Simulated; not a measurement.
## rocksalt-structured YbO

Computed with an electronic-structure code (plane waves, PAW, 420 eV cutoff): PBE, scalar-relativistic, no spin polarisation, Γ-centred 4×4×4 mesh, 0.05 eV Gaussian smearing. The datasets are the program's generated set soft_2.

```cif
data_structure
_symmetry_space_group_name_H-M 'P 1'
_symmetry_Int_Tables_number 1
_cell_length_a 6.8126
_cell_length_b 6.8126
_cell_length_c 6.8126
_cell_angle_alpha 60.000
_cell_angle_beta 60.000
_cell_angle_gamma 60.000
_cell_volume 223.58
loop_
_atom_site_label
_atom_site_type_symbol
_atom_site_fract_x
_atom_site_fract_y
_atom_site_fract_z
_atom_site_occupancy
Yb1 Yb 0.25000 0.25000 0.25000 1
O1 O 0.00000 0.00000 0.00000 1
Yb2 Yb 0.25000 0.25000 0.75000 1
O2 O 0.00000 0.00000 0.50000 1
Yb3 Yb 0.25000 0.75000 0.25000 1
O3 O 0.00000 0.50000 0.00000 1
Yb4 Yb 0.25000 0.75000 0.75000 1
O4 O 0.00000 0.50000 0.50000 1
Yb5 Yb 0.75000 0.25000 0.25000 1
O5 O 0.50000 0.00000 0.00000 1
Yb6 Yb 0.75000 0.25000 0.75000 1
O6 O 0.50000 0.00000 0.50000 1
Yb7 Yb 0.75000 0.75000 0.25000 1
O7 O 0.50000 0.50000 0.00000 1
Yb8 Yb 0.75000 0.75000 0.75000 1
O8 O 0.50000 0.50000 0.50000 1
```

The start was a prototype's sites filled with these elements; the Crystallography Open Database holds the compound in this structure.

The cell above (space group Fm-3m at a tolerance of 0.05 Å) comes from a relaxation within its symmetry on a finer mesh. All atoms were then moved at random (spread 0.10 Å) and the cell was relaxed without symmetry.

Question: Is the structure a local minimum under this test?

Answer: It returns: the energy ends within 0.1 meV/atom of the undisturbed cell and space group Fm-3m is found again (tolerance 0.05 Å). The test covers only distortions that fit this cell.

Without a U the 4f levels of Yb lie too near the Fermi level, so their share of the states there, and what hangs on it, is overstated. Spin–orbit coupling, which matters for such heavy elements, is left out. Spin polarisation wasn't allowed in this run, so with an open shell this may not be the ground state. The k-mesh is coarse, so small energy differences aren't converged.

Wall-clock times with 16 atoms in the input, where recorded: PBE single point, 8.2 s; PBE cell relaxation, 7 min. They ran on 2 threads of Intel Xeon Platinum 8259CL (Skylake/Cascade Lake). Launch command: `dft run input.yaml --threads 2 --pin off --max-ram 2662MiB --backend cpu --events-out ev --progress --plain --runs-dir out`. Each time covers all that its run computed. The hosts were shared, so the times are rough. The program was a development build.
